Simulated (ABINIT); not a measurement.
# Cu (Fm-3m) in ABINIT: positron lifetime with PBE

Aim: the positron lifetime of Cu with PBE.

Everything below comes from runs of ABINIT 10.8.3 (patched build). Logs are shortened: lines on timing, memory, paths and dates and some standing lists are left out, and cuts for length are marked. The log counts tension as positive stress, the text compression.

### 1 The cell of the first run

The structure is cubic, space group Fm-3m (No. 225). Conventional cell: a = 5.486 Å, b = 5.486 Å, c = 5.486 Å, α = 90.00°, β = 90.00°, γ = 90.00°. Cu (site symmetry -43m) has 4 Cu at 2.38 Å as nearest neighbours. Cu (site symmetry m-3m) is surrounded by 8 Cu at 2.38 Å.

The cell was built by a generator and needn't be a form met in nature.

### 2 Positron lifetime, PBE (volume scaled by 0.96)

The input, run.abi:

```
ndtset 2

pp_dirpath "./"
pseudos "Cu.GGA_PBE-JTH.xml"

acell 3.8791459314 3.8791459314 3.8791459314 Angstrom
rprim
     0.0000000000     0.7071067812     0.7071067812
     0.7071067812     0.0000000000     0.7071067812
     0.7071067812     0.7071067812     0.0000000000
ntypat 1
znucl 29
natom 3
typat 1 1 1
chkprim 0
chksymtnons 0
tolsym 1.0e-6
xred
            1/4            1/4            1/4
            3/4            3/4            3/4
            1/2            1/2            1/2

ecut 22.0
pawecutdg 44.0

ixc 11

nstep 80

iomode 3
prteig 0
prtebands 0
prtwf 0

kptopt1 1
ngkpt1 6 6 6
nshiftk1 1
shiftk1 0.0 0.0 0.0
nband1 35
occopt1 6
tsmear1 0.00734986
tolvrs1 1.0e-10
prtden1 1

positron2 1
ixcpositron2 31
getden2 1
kptopt2 0
nkpt2 1
kpt2 0.0 0.0 0.0
nband2 1
occopt2 2
occ2 1.0
posocc2 1.0
toldfe2 1.0e-7
nline2 10
nnsclo2 2
optforces2 0
optstress2 0
prtden2 0
```

Potentials or basis: JTH PAW PBE v2.0.

The run is started by

```
abinit run.abi > log 2>&1
```

run.abo:

```text
.Version 10.8.3 of ABINIT
 DATASET    1 : space group Fm -3 m (#225); Bravais cF (face-center cubic)
================================================================================
 Values of the parameters that define the memory need for DATASET  1.
     intxc =       0    ionmov =       0      iscf =      17    lmnmax =      18
     lnmax =       6     mgfft =      32  mpssoang =       3    mqgrid =    3001
     natom =       3  nloc_mem =       2    nspden =       1   nspinor =       1
    nsppol =       1      nsym =      48    n1xccc =       1    ntypat =       1
    occopt =       6   xclevel =       2
       mpw =        1384          nfft =       32768          nkpt =          16
 PAW method is used; the additional fine FFT grid is defined by:
   mgfftf=        45    nfftf =     91125
================================================================================
================================================================================

 DATASET    2 : space group Fm -3 m (#225); Bravais cF (face-center cubic)
================================================================================
 Values of the parameters that define the memory need for DATASET  2.
     intxc =       0    ionmov =       0      iscf =      17    lmnmax =      18
     lnmax =       6     mgfft =      32  mpssoang =       3    mqgrid =    3001
     natom =       3  nloc_mem =       2    nspden =       1   nspinor =       1
    nsppol =       1      nsym =      48    n1xccc =       1    ntypat =       1
    occopt =       2   xclevel =       2
       mpw =         682          nfft =       32768          nkpt =           1
 PAW method is used; the additional fine FFT grid is defined by:
   mgfftf=        45    nfftf =     91125
================================================================================
================================================================================

--------------------------------------------------------------------------------
------------- Echo of variables that govern the present computation ------------
--------------------------------------------------------------------------------
 -outvars: echo values of preprocessed input variables --------
            acell      7.3305234128E+00  7.3305234128E+00  7.3305234128E+00 Bohr
              amu      6.35460000E+01
          chkprim           0
      chksymtnons           0
             ecut      2.20000000E+01 Hartree
           getden1          0
           getden2          1
              ixc          11
      ixcpositron1          1
      ixcpositron2         31
           jdtset        1    2
           kptopt1          1
           kptopt2          0
         kptrlatt        6    0    0      0    6    0      0    0    6
          kptrlen1     4.39831405E+01
          kptrlen2     3.00000000E+01
            natom           3
            nband1         35
            nband2          1
           ndtset           2
            ngfft          32      32      32
[... 390 lines left out ...]
   On-site valence contribution to ann.rate     (ns-1) =  2.85431682E-01
   Plane-wave contribution to ann.rate with IPM (ns-1) =  5.93841571E+00
   Plane-wave core contrb. to ann.rate with IPM (ns-1) =  3.91245319E-03

      (*) IPM=Independent particle Model

================================================================================

 ----iterations are completed or convergence reached----

 Mean square residual over all n,k,spin=   12.001E-19; max=  12.001E-19
 reduced coordinates (array xred) for    3 atoms
       0.250000000000      0.250000000000      0.250000000000
       0.750000000000      0.750000000000      0.750000000000
       0.500000000000      0.500000000000      0.500000000000
 rms dE/dt=  0.0000E+00; max dE/dt=  0.0000E+00; dE/dt below (all hartree)
    1       0.000000000000      0.000000000000      0.000000000000
    2       0.000000000000      0.000000000000      0.000000000000
    3       0.000000000000      0.000000000000      0.000000000000

 cartesian coordinates (angstrom) at end:
    1      1.37148519667866     1.37148519667866     1.37148519667866
    2      4.11445559003599     4.11445559003599     4.11445559003599
    3      2.74297039335733     2.74297039335733     2.74297039335733
 length scales=  7.330523412775  7.330523412775  7.330523412775 bohr
              =  3.879145931400  3.879145931400  3.879145931400 angstroms
 Fermi (or HOMO) energy (hartree) =  -0.40685   Average Vxc (hartree)=  -0.32067
 Eigenvalues (hartree) for nkpt=   1  k points:
 kpt#   1, nband=  1, wtk=  1.00000, kpt=  0.0000  0.0000  0.0000 (reduced coord)
  -0.40685

--- !EnergyTerms
iteration_state     : {dtset: 2, }
comment             : Components of total free energy in Hartree
kinetic             :  7.78928978652900E-02
local_psp           : -1.65114561758411E+00
PAW spherical_terms :  2.25869466428440E-02
positronic          : -1.55066577307590E+00
electronic          : -5.93845704529262E+02
electron_positron_interaction:  1.14398844226340E+00
total_energy        : -5.94252381860074E+02
total_energy_eV     : -1.61704310903887E+04
...

--- !EnergyTermsDC
iteration_state     : {dtset: 2, }
comment             : '"Double-counting" decomposition of free energy'
band_energy         : -4.06845173994353E-01
PAW spherical_terms :  0.00000000000000E+00
electron_positron_dc: -1.14398699433205E+00
positronic          : -1.55083216832641E+00
electronic          : -5.93845704529262E+02
electron_positron_interaction:  1.14398844226340E+00
total_energy_dc     : -5.94252548255325E+02
total_energy_dc_eV  : -1.61704356182341E+04
...

== END DATASET(S) ==============================================================
================================================================================

 -outvars: echo values of variables after computation  --------
            acell      7.3305234128E+00  7.3305234128E+00  7.3305234128E+00 Bohr
           etotal1    -5.9384570453E+02
           etotal2    -5.9425254826E+02
            fcart1     1.6571583616E-30 -3.3819558400E-32 -1.5895192448E-30
                      -3.3143167232E-30  6.7639116800E-32  3.1790384896E-30
                       1.6571583616E-30 -3.3819558400E-32 -1.5895192448E-30
            fcart2     9.9999999999E+99  9.9999999999E+99  9.9999999999E+99
                       9.9999999999E+99  9.9999999999E+99  9.9999999999E+99
                       9.9999999999E+99  9.9999999999E+99  9.9999999999E+99
            rprim      0.0000000000E+00  7.0710678120E-01  7.0710678120E-01
                       7.0710678120E-01  0.0000000000E+00  7.0710678120E-01
                       7.0710678120E-01  7.0710678120E-01  0.0000000000E+00
           strten1    -1.1067393034E-04 -1.1067393034E-04 -1.1067393034E-04
                       0.0000000000E+00  0.0000000000E+00  0.0000000000E+00
           strten2     9.9999999999E+99  9.9999999999E+99  9.9999999999E+99
                       9.9999999999E+99  9.9999999999E+99  9.9999999999E+99
           xangst      1.3714851967E+00  1.3714851967E+00  1.3714851967E+00
                       4.1144555900E+00  4.1144555900E+00  4.1144555900E+00
                       2.7429703934E+00  2.7429703934E+00  2.7429703934E+00
             xred      2.5000000000E-01  2.5000000000E-01  2.5000000000E-01
                       7.5000000000E-01  7.5000000000E-01  7.5000000000E-01
                       5.0000000000E-01  5.0000000000E-01  5.0000000000E-01
 Calculation completed.
```

It took 28 s on 1 thread of Intel Xeon 6975P-C (Granite Rapids), shared host; peak memory 0.12 GiB.

What came out:

| Property | Result |
| --- | --- |
| Free energy | -16159.3648 eV |
| Band gap on the k mesh | none (metal or under the smearing width) |
| Positron lifetime, core in the independent-particle model | 161 ps |
| Positron lifetime | 161 ps |

Caveat: the PAW basis is incomplete for the positron.
